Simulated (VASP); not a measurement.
# SnS2 (R3m) in VASP: further runs

Aim: see how the results for SnS2 move with the level of theory and the settings. Levels: r2SCAN, PBE. Tasks: single point.

Program: VASP 6.6.1. These are calculated values, not measurements. Logs are shortened: lines on timing, memory, paths and dates and some standing lists are left out, and cuts for length are marked.

### 1 The cell of the first run

Symmetry: R3m, No. 160, trigonal system. Conventional cell: a = 3.369 Å, b = 3.369 Å, c = 18.837 Å, α = 90.00°, β = 90.00°, γ = 120.00°. Sn (site symmetry 3m) has 6 S at 2.54 Å as nearest neighbours. S (site symmetry 3m) is surrounded by 3 Sn at 2.54 Å. S (site symmetry 3m) has 3 Sn at 2.54 Å as nearest neighbours.

The cell was built by a generator and needn't be a form met in nature.

### 2 Single point, r2SCAN (epitaxial_xy strain -5.9%)

Input file POSCAR:

```
SnS2
1.0
    1.6846742729      0.9726471449      6.2791495393
   -1.6846742729      0.9726471449      6.2791495393
    0.0000000000     -1.9452942899      6.2791495393
Sn S
1 2
Direct
    0.0000218202      0.0000218202      0.0000218202
    0.4198108401      0.4198108401      0.4198108401
    0.2468340064      0.2468340064      0.2468340064
```

Input file INCAR.step1:

```
SYSTEM = SnS2
PREC = Accurate
ENCUT = 520
ISMEAR = 0
SIGMA = 0.01
LREAL = .FALSE.
LASPH = .TRUE.
NELM = 100
NBANDS = 20
GGA = PE
ALGO = Normal
EDIFF = 1E-4
LWAVE = .TRUE.
LCHARG = .FALSE.
```

Input file INCAR.step2:

```
SYSTEM = SnS2
PREC = Accurate
ENCUT = 520
EDIFF = 1E-6
ISMEAR = 0
SIGMA = 0.01
LREAL = .FALSE.
LASPH = .TRUE.
NELM = 100
ALGO = Normal
ISIF = 2
LWAVE = .FALSE.
LCHARG = .FALSE.
METAGGA = R2SCAN
LMIXTAU = .TRUE.
NBANDS = 20
ISTART = 1
```

Input file KPOINTS:

```
regular mesh
0
G
  8 8 8
  0 0 0
```

Potentials or basis: VASP PAW PBE potentials, release 64 (Sn_d, S).

Started as:

```
$ cat potpaw_PBE.64/Sn_d/POTCAR potpaw_PBE.64/S/POTCAR > POTCAR
$ cp INCAR.step1 INCAR
$ mpirun -np 1 vasp_std > vasp.out
$ cp INCAR.step2 INCAR
$ mpirun -np 1 vasp_std > vasp.out
```

OUTCAR:

```text
SYSTEM = SnS2
   PREC = Accurate
   ENCUT = 520
   EDIFF = 1E-6
   ISMEAR = 0
   LREAL = .FALSE.
   LASPH = .TRUE.
   NELM = 100
   ISIF = 2
   METAGGA = R2SCAN
   ISTART = 1

 ion  position               nearest neighbor table
   1  0.000  0.000  0.000-   2 2.54   2 2.54   2 2.54   3 2.54   3 2.54   3 2.54
   2  0.420  0.420  0.420-   1 2.54   1 2.54   1 2.54
   3  0.247  0.247  0.247-   1 2.54   1 2.54   1 2.54

  LATTYP: Found a trigonal (rhomboedric) cell.
 ALAT       =     6.5735750404
 COS(alpha) =     0.8686413631

  Lattice vectors:

 A1 = (   1.6846742729,   0.9726471449,   6.2791495393)
 A2 = (  -1.6846742729,   0.9726471449,   6.2791495393)
 A3 = (   0.0000000000,  -1.9452942899,   6.2791495393)

Analysis of symmetry for initial positions (statically):
=====================================================================
 Subroutine PRICEL returns:
 Original cell was already a primitive cell.

 Routine SETGRP: Setting up the symmetry group for a
 trigonal (rhombohedral) supercell.

 Subroutine GETGRP returns: Found  6 space group operations
 (whereof  6 operations were pure point group operations)
 out of a pool of 12 trial point group operations.

The static configuration has the point symmetry C_3v.

Analysis of symmetry for dynamics (positions and initial velocities):
=====================================================================
 Subroutine PRICEL returns:
 Original cell was already a primitive cell.

 Routine SETGRP: Setting up the symmetry group for a
 trigonal (rhombohedral) supercell.

 Subroutine GETGRP returns: Found  6 space group operations
 (whereof  6 operations were pure point group operations)
 out of a pool of 12 trial point group operations.

The dynamic configuration has the point symmetry C_3v.

 Subroutine INISYM returns: Found  6 space group operations
 (whereof  6 operations are pure point group operations),
 and found     1 'primitive' translations

----------------------------------------------------------------------------------------

                                     Primitive cell

  volume of cell :      61.7338

  direct lattice vectors                    reciprocal lattice vectors
     1.684674273  0.972647145  6.279149539     0.296793278  0.171353679  0.053085745
    -1.684674273  0.972647145  6.279149539    -0.296793278  0.171353679  0.053085745
     0.000000000 -1.945294290  6.279149539     0.000000000 -0.342707358  0.053085745

  length of vectors
     6.573575040  6.573575040  6.573575040     0.346794506  0.346794506  0.346794506

  position of ions in fractional coordinates (direct lattice)
     0.000021820  0.000021820  0.000021820
     0.419810840  0.419810840  0.419810840
     0.246834006  0.246834006  0.246834006

  ion indices of the primitive-cell ions
   primitive index   ion index
                 1           1
                 2           2
                 3           3

----------------------------------------------------------------------------------------

 KPOINTS: regular mesh

Automatic generation of k-mesh.
 Grid dimensions read from file:
 generate k-points for:    8    8    8

 Generating k-lattice:

  Cartesian coordinates                     Fractional coordinates (reciprocal lattice)
     0.037099160  0.021419210  0.006635718     0.125000000  0.000000000  0.000000000
    -0.037099160  0.021419210  0.006635718     0.000000000  0.125000000  0.000000000
     0.000000000 -0.042838420  0.006635718    -0.000000000 -0.000000000  0.125000000

  Length of vectors
     0.043349313  0.043349313  0.043349313

  Shift w.r.t. Gamma in fractional coordinates (k-lattice)
     0.000000000  0.000000000  0.000000000

 Subroutine IBZKPT returns following result:
 ===========================================

 Found     65 irreducible k-points:

 Following reciprocal coordinates:
            Coordinates               Weight
  0.000000  0.000000  0.000000      1.000000
  0.125000  0.000000  0.000000      6.000000
  0.250000  0.000000  0.000000      6.000000
  0.375000 -0.000000 -0.000000      6.000000
  0.500000  0.000000  0.000000      3.000000
  0.125000  0.125000  0.000000      6.000000
[... 16 lines left out ...]
  0.250000  0.125000  0.125000      6.000000
  0.375000  0.125000  0.125000      6.000000
 [... further k-points ...]
   k-points           NKPTS =     65   k-points in BZ     NKDIM =     65   number of bands    NBANDS=     20
   number of dos      NEDOS =    301   number of ions     NIONS =      3
   total plane-waves  NPLWV = 125000
   dimension x,y,z NGX =    50 NGY =   50 NGZ =   50
   dimension x,y,z NGXF=   100 NGYF=  100 NGZF=  100
   ions per type =               1   2
   NGX,Y,Z   is equivalent  to a cutoff of  12.65, 12.65, 12.65 a.u.
   NGXF,Y,Z  is equivalent  to a cutoff of  25.29, 25.29, 25.29 a.u.
 SYSTEM =  SnS2
   PREC   = accura    normal or accurate (medium, high low for compatibility)
   ISTART =      1    job   : 0-new  1-cont  2-samecut
   ICHARG =      0    charge: 1-file 2-atom 10-const
   ISPIN  =      1    spin polarized calculation?
   LNONCOLLINEAR =      F non collinear calculations
   LSORBIT =      F    spin-orbit coupling
   LASPH  =      T    aspherical Exc in radial PAW
   ENCUT  =  520.0 eV  38.22 Ry    6.18 a.u.  12.22 12.22 12.22*2*pi/ulx,y,z
   NELM   =    100;   NELMIN=  2; NELMDL=  0     # of ELM steps
   EDIFF  = 0.1E-05   stopping-criterion for ELM
   LREAL  =      F    real-space projection
[... 7 lines left out ...]
   TEBEG  =    0.0;   TEEND  =   0.0 temperature during run
   PSTRESS=    0.0 pullay stress
   NELECT =      26.0000    total number of electrons
   NUPDOWN=      -1.0000    fix difference up-down
   EMIN   =  10.00;   EMAX   =-10.00  energy-range for DOS
   EFERMI =   0.00;   METHOD = LEGACY
   ISMEAR =     0;   SIGMA  =   0.01  broadening in eV -4-tet -1-fermi 0-gaus
   EFERMI_NEDOS =   21; number of points for ismear=-14 and -15
   IALGO  =     38    algorithm
   IMIX   =      4    mixing-type and parameters
     AMIX     =   0.40;   BMIX     =  1.00
     AMIX_MAG =   1.60;   BMIX_MAG =  1.00
  volume/ion in A,a.u.               =      20.58       138.87
  Fermi-wavevector in a.u.,A,eV,Ry     =   1.227133  2.318944 20.488394  1.505854
  Thomas-Fermi vector in A             =   2.362107
   LORBIT       =      0    0 simple, 1 ext, 2 COOP (PROOUT), +10 PAW based schemes
   METAGGA = R2SCAN    functional components
   LHFCALC =     F    Hartree Fock is set to
   AEXX    =    0.0000 exact exchange contribution
   IVDW    =     0    specifies the selected vdW correction
   LEPSILON=     F    determine dielectric tensor
   LRPA    =     F    only Hartree local field effects (RPA)
 non-spin polarized calculation
 Gauss-broadening in eV      SIGMA  =   0.01
  energy-cutoff  :      520.00
  volume of cell :       61.73
 maximum number of plane-waves:      1679
 NGX is ok and might be reduce to    50
   NGX = 25   NGY = 25   NGZ = 25

 number of electron      26.0000003 magnetization

 Free energy of the ion-electron system (eV)
  ---------------------------------------------------
  ext. energy  EPLUGINS =         0.00000000
  ---------------------------------------------------
  free energy    TOTEN  =       -40.89822836 eV

  energy without entropy =      -40.89822836  energy(sigma->0) =      -40.89822836

 E-fermi :   6.4724     XC(G=0): -10.7280

 val. band max:        6.3369566775   @ k =   0.5000   0.5000   0.5000
 cond. band min:       6.9380296118   @ k =  -0.3750   0.1250   0.1250
 fundamental gap:      0.6010729343
 Fermi energy:         6.4724167511

 k-point     1 :       0.0000    0.0000    0.0000
  band No.  band energies     occupation
      1     -16.2429      2.00000
      2     -16.2429      2.00000
      3     -16.0930      2.00000
      4     -16.0582      2.00000
      5     -16.0582      2.00000
      6      -9.4871      2.00000
[... 12 lines left out ...]
     19      16.7167      0.00000
     20      16.7167      0.00000

 k-point     2 :       0.1250    0.0000    0.0000
  band No.  band energies     occupation
      1     -16.2512      2.00000
      2     -16.2189      2.00000
      3     -16.0827      2.00000
      4     -16.0781      2.00000
      5     -16.0625      2.00000
      6      -9.2542      2.00000
[... 12 lines left out ...]
     19      15.6055      0.00000
     20      16.2054      0.00000

 k-point     3 :       0.2500    0.0000    0.0000
  band No.  band energies     occupation
      1     -16.2744      2.00000
      2     -16.1604      2.00000
      3     -16.1402      2.00000
      4     -16.0729      2.00000
      5     -16.0400      2.00000
      6      -8.5918      2.00000
[... 12 lines left out ...]
     19      15.7936      0.00000
     20      16.5983      0.00000

 k-point     4 :       0.3750   -0.0000   -0.0000
  band No.  band energies     occupation
      1     -16.2999      2.00000
      2     -16.1954      2.00000
      3     -16.1012      2.00000
      4     -16.0832      2.00000
      5     -16.0009      2.00000
      6      -7.6818      2.00000
[... 12 lines left out ...]
     19      15.3380      0.00000
     20      17.8103      0.00000

 k-point     5 :       0.5000    0.0000    0.0000
  band No.  band energies     occupation
      1     -16.3109      2.00000
      2     -16.2176      2.00000
      3     -16.0875      2.00000
      4     -16.0764      2.00000
      5     -15.9846      2.00000
      6      -7.1493      2.00000
[... 12 lines left out ...]
     19      15.6654      0.00000
     20      17.4951      0.00000
[... 353 lines left out ...]
      6      -7.0687      2.00000
[... 12 lines left out ...]
     19      14.5387      0.00000
     20      18.8961      0.00000

 k-point    22 :       0.1250    0.1250    0.1250
  band No.  band energies     occupation
      1     -16.2429      2.00000
      2     -16.2429      2.00000
      3     -16.0929      2.00000
      4     -16.0582      2.00000
      5     -16.0582      2.00000
      6      -9.4678      2.00000
[... 12 lines left out ...]
     19      16.7772      0.00000
     20      16.7772      0.00000

 k-point    23 :       0.2500    0.1250    0.1250
  band No.  band energies     occupation
      1     -16.2512      2.00000
      2     -16.2189      2.00000
      3     -16.0827      2.00000
      4     -16.0780      2.00000
      5     -16.0625      2.00000
      6      -9.2232      2.00000
[... 12 lines left out ...]
     19      15.4860      0.00000
     20      16.0669      0.00000

 k-point    24 :       0.3750    0.1250    0.1250
  band No.  band energies     occupation
      1     -16.2744      2.00000
      2     -16.1604      2.00000
      3     -16.1402      2.00000
      4     -16.0729      2.00000
      5     -16.0400      2.00000
      6      -8.5522      2.00000
[... 12 lines left out ...]
     19      16.0276      0.00000
     20      16.3761      0.00000

 [... further k-points ...]
[... 5 lines left out ...]
  --------------------------------------------------------------------------------------
  -------------------------------------------------------------------------------------
  Total        6.2466502      6.2466502      0.3094067      0.0000000     -0.0000000      0.0000000
  in kB      162.1191937    162.1191937      8.0300269      0.0000000     -0.0000000      0.0000000
  external PRESSURE =     110.7561381 kB  Pullay stress =       0.0000000 kB

 VOLUME and BASIS-vectors are now :
 -----------------------------------------------------------------------------
  energy-cutoff  :      520.00
  volume of cell :       61.73
      direct lattice vectors                 reciprocal lattice vectors
     1.684674273  0.972647145  6.279149539     0.296793278  0.171353679  0.053085745
    -1.684674273  0.972647145  6.279149539    -0.296793278  0.171353679  0.053085745
     0.000000000 -1.945294290  6.279149539     0.000000000 -0.342707358  0.053085745

 POSITION                                       TOTAL-FORCE (eV/Angst)
 -----------------------------------------------------------------------------------
      0.00000     -0.00000      0.00041         0.000000      0.000000     -0.000688
      0.00000     -0.00000      7.90817         0.000000      0.000000     -0.049978
      0.00000     -0.00000      4.64972         0.000000     -0.000000      0.050666
 -----------------------------------------------------------------------------------
    total drift:                               -0.000000     -0.000000     -0.000111

  FREE ENERGIE OF THE ION-ELECTRON SYSTEM (eV)
  ---------------------------------------------------
  free  energy   TOTEN  =       -40.8982283634 eV

  energy  without entropy=      -40.8982283634  energy(sigma->0) =      -40.89822836
```

It took 15 min on 1 thread of Intel Xeon Platinum 8488C (Sapphire Rapids), shared host; peak memory 0.42 GiB.

What came out:

* Free energy: -40.8982 eV
* Pressure: 11.1 GPa
* Largest force: 0.051 eV/Å
* Band gap on the k mesh: 0.60 eV, indirect (least direct gap 1.59 eV)

Forces in eV/Å, atoms in the order of the input:
```
Sn   0.000  0.000 -0.001
S    0.000  0.000 -0.050
S    0.000  0.000  0.051
```

Caveat: the PAW data sets were made with another functional, which shifts forces and pressure a little; spin-orbit coupling is left out, which moves the levels of the heavy elements. A k mesh can miss the band edges.

### 3 Single point, PBE (epitaxial_xy strain -5.9%)

Input file INCAR:

```
ALGO = Normal
EDIFF = 1E-6
ENCUT = 520
GGA = PE
ISIF = 2
ISMEAR = -1
LASPH = True
LCHARG = True
LELF = True
LREAL = False
LVHAR = True
LWAVE = False
NBANDS = 20
NELM = 100
PREC = Accurate
SIGMA = 0.02
```

Input file KPOINTS:

```
k-points
0
Gamma
  8 8 8
```

POSCAR is that of step 2.

Potentials or basis: VASP PAW PBE potentials, release 64 (Sn_d, S).

Started as:

```
$ cat potpaw_PBE.64/Sn_d/POTCAR potpaw_PBE.64/S/POTCAR > POTCAR
$ mpirun -np 1 vasp_std > vasp.out
```

Wall time 4.9 min (1 thread of Intel Xeon Platinum 8488C (Sapphire Rapids), shared host); peak memory 0.36 GiB.

It converged, with:

- Free energy: -11.9032 eV
- Pressure: 12.8 GPa
- Largest force: 0.266 eV/Å
- Band gap on the k mesh: 0.35 eV, indirect (least direct gap 1.24 eV)

Forces in eV/Å, atoms in the order of the input:
```
Sn   0.000  0.000  0.001
S    0.000  0.000  0.265
S    0.000  0.000 -0.266
```

Stress tensor (GPa, compression positive):
```
17.30  0.00  0.00
 0.00 17.30  0.00
 0.00  0.00  3.84
```

Levels at points of the mesh, in eV from the valence-band top:
| k point | band 9 | band 10 | band 11 | band 12 | band 13 | band 14 | band 15 | band 16 | band 17 | band 18 |
| --- | --- | --- | --- | --- | --- | --- | --- | --- | --- | --- |
| (0.00, 0.00, 0.00) | -1.57 | -0.68 | -0.68 | -0.12 | -0.12 | 1.11 | 5.60 | 5.61 | 5.61 | 6.59 |
| (0.50, 0.00, 0.00) | -5.20 | -4.62 | -2.50 | -1.06 | -1.05 | 0.45 | 2.24 | 4.65 | 6.06 | 7.01 |
| (0.50, 0.50, 0.00) | -5.29 | -4.33 | -2.64 | -1.55 | -0.77 | 0.83 | 2.54 | 4.55 | 5.43 | 6.44 |
| (0.50, 0.50, 0.50) | -3.55 | -0.77 | -0.77 | 0.00 | 0.00 | 2.26 | 5.42 | 5.55 | 5.55 | 7.18 |

Caveat: spin-orbit coupling is left out, which moves the levels of the heavy elements.
